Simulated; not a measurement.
Input and steps of a relaxation of cell and atoms on an ordered 8-atom cell of Cd4TeO3 on the zincblende lattice (P-43m) (a PAW code, r2SCAN). The starting cell comes from a relaxation with PBE.

```yaml
crystal:
  lattice:
    - [5.4834458669, 0.0, 0.0]
    - [0.0, 5.4834458669, 0.0]
    - [0.0, 0.0, 5.4834458669]
  atoms:
    - { symbol: O, position: [0.5, 0.0, 0.0] }
    - { symbol: Cd, position: [0.2146303446, 0.7853696554, 0.7853696554] }
    - { symbol: O, position: [0.0, 0.5, 0.0] }
    - { symbol: Cd, position: [0.7853696554, 0.2146303446, 0.7853696554] }
    - { symbol: O, position: [0.0, 0.0, 0.5] }
    - { symbol: Cd, position: [0.7853696554, 0.7853696554, 0.2146303446] }
    - { symbol: Te, position: [0.5, 0.5, 0.5] }
    - { symbol: Cd, position: [0.2146303446, 0.2146303446, 0.2146303446] }
kpoints:
  mp_grid: { grid: [4, 4, 4] }
hamiltonian:
  xc: r2scan
scf:
  occupations: { method: fermi_dirac, width: 0.02 }
relax:
  f_tol: 0.005
  cell: {}
```

The trajectory has 5 recorded frames, each with fractional positions and then forces in eV/Å along x, y and z. Some frames, the last among them, repeat a geometry solved again on a basis re-selected at its cell; pressure is positive in compression.

Step 1: energy 0.0 meV/atom from step 1, largest force component 0.037 eV/Å, pressure -2.77 GPa; a = 5.483 Å, b = 5.483 Å, c = 5.483 Å, α = 90.00°, β = 90.00°, γ = 90.00°
```
O  0.5000 0.0000 0.0000     0.000   0.000   0.000
Cd 0.2146 0.7854 0.7854    -0.037   0.037   0.037
O  0.0000 0.5000 0.0000     0.000   0.000   0.000
Cd 0.7854 0.2146 0.7854     0.037  -0.037   0.037
O  0.0000 0.0000 0.5000     0.000   0.000   0.000
Cd 0.7854 0.7854 0.2146     0.037   0.037  -0.037
Te 0.5000 0.5000 0.5000     0.000   0.000   0.000
Cd 0.2146 0.2146 0.2146    -0.037  -0.037  -0.037
```

Step 2: energy -6.6 meV/atom from step 1, largest force component 0.074 eV/Å, pressure +0.99 GPa; a = 5.396 Å, b = 5.396 Å, c = 5.396 Å, α = 90.00°, β = 90.00°, γ = 90.00°
```
O  0.5000 0.0000 0.0000     0.000   0.000   0.000
Cd 0.2142 0.7858 0.7858    -0.074   0.074   0.074
O  0.0000 0.5000 0.0000     0.000   0.000   0.000
Cd 0.7858 0.2142 0.7858     0.074  -0.074   0.074
O  0.0000 0.0000 0.5000     0.000   0.000   0.000
Cd 0.7858 0.7858 0.2142     0.074   0.074  -0.074
Te 0.5000 0.5000 0.5000     0.000   0.000   0.000
Cd 0.2142 0.2142 0.2142    -0.074  -0.074  -0.074
```

Step 3: energy -7.4 meV/atom from step 1, largest force component 0.024 eV/Å, pressure -0.07 GPa; a = 5.416 Å, b = 5.416 Å, c = 5.416 Å, α = 90.00°, β = 90.00°, γ = 90.00°
```
O  0.5000 0.0000 0.0000     0.000   0.000   0.000
Cd 0.2128 0.7872 0.7872     0.024  -0.024  -0.024
O  0.0000 0.5000 0.0000     0.000   0.000   0.000
Cd 0.7872 0.2128 0.7872    -0.024   0.024  -0.024
O  0.0000 0.0000 0.5000     0.000   0.000   0.000
Cd 0.7872 0.7872 0.2128    -0.024  -0.024   0.024
Te 0.5000 0.5000 0.5000     0.000   0.000   0.000
Cd 0.2128 0.2128 0.2128     0.024   0.024   0.024
```

Step 4: energy -7.4 meV/atom from step 1, largest force component 0.000 eV/Å, pressure -0.01 GPa; a = 5.415 Å, b = 5.415 Å, c = 5.415 Å, α = 90.00°, β = 90.00°, γ = 90.00°
```
O  0.5000 0.0000 0.0000     0.000   0.000   0.000
Cd 0.2132 0.7868 0.7868     0.000   0.000   0.000
O  0.0000 0.5000 0.0000     0.000   0.000   0.000
Cd 0.7868 0.2132 0.7868     0.000   0.000   0.000
O  0.0000 0.0000 0.5000     0.000   0.000   0.000
Cd 0.7868 0.7868 0.2132     0.000   0.000   0.000
Te 0.5000 0.5000 0.5000     0.000   0.000   0.000
Cd 0.2132 0.2132 0.2132     0.000   0.000   0.000
```

Step 5: energy -7.1 meV/atom from step 1, largest force component 0.000 eV/Å, pressure -0.02 GPa; a = 5.415 Å, b = 5.415 Å, c = 5.415 Å, α = 90.00°, β = 90.00°, γ = 90.00°
```
O  0.5000 0.0000 0.0000     0.000   0.000   0.000
Cd 0.2132 0.7868 0.7868     0.000   0.000   0.000
O  0.0000 0.5000 0.0000     0.000   0.000   0.000
Cd 0.7868 0.2132 0.7868     0.000   0.000   0.000
O  0.0000 0.0000 0.5000     0.000   0.000   0.000
Cd 0.7868 0.7868 0.2132     0.000   0.000   0.000
Te 0.5000 0.5000 0.5000     0.000   0.000   0.000
Cd 0.2132 0.2132 0.2132     0.000   0.000   0.000
```

The walk took 4 steps, besides SCFs solved again on a fresh basis, and changed the volume by -3.7 %. The last SCF, on a fresh basis, lies 7.1 meV an atom below the first. At the end: space group P-43m (No. 215), cubic; a = 5.415 Å in the conventional setting, 19.85 Å³ an atom. O has 4 Cd at 2.25 Å; Cd has 3 O at 2.25 Å and 1 Te at 2.69 Å; Te has 4 Cd at 2.69 Å.

Run as `dft run input.yaml --threads 2 --pin off --max-ram 29491MiB --backend cpu --events-out ev --progress --plain --runs-dir out`. It took 30 s on 2 threads of AMD EPYC 7R13 Processor (Zen 3), with other jobs on the host, load about 0.7 per core; peak host memory 0.83 GiB.

Note: simulated data, non-magnetic, for a generated structure that need not be the stable one.
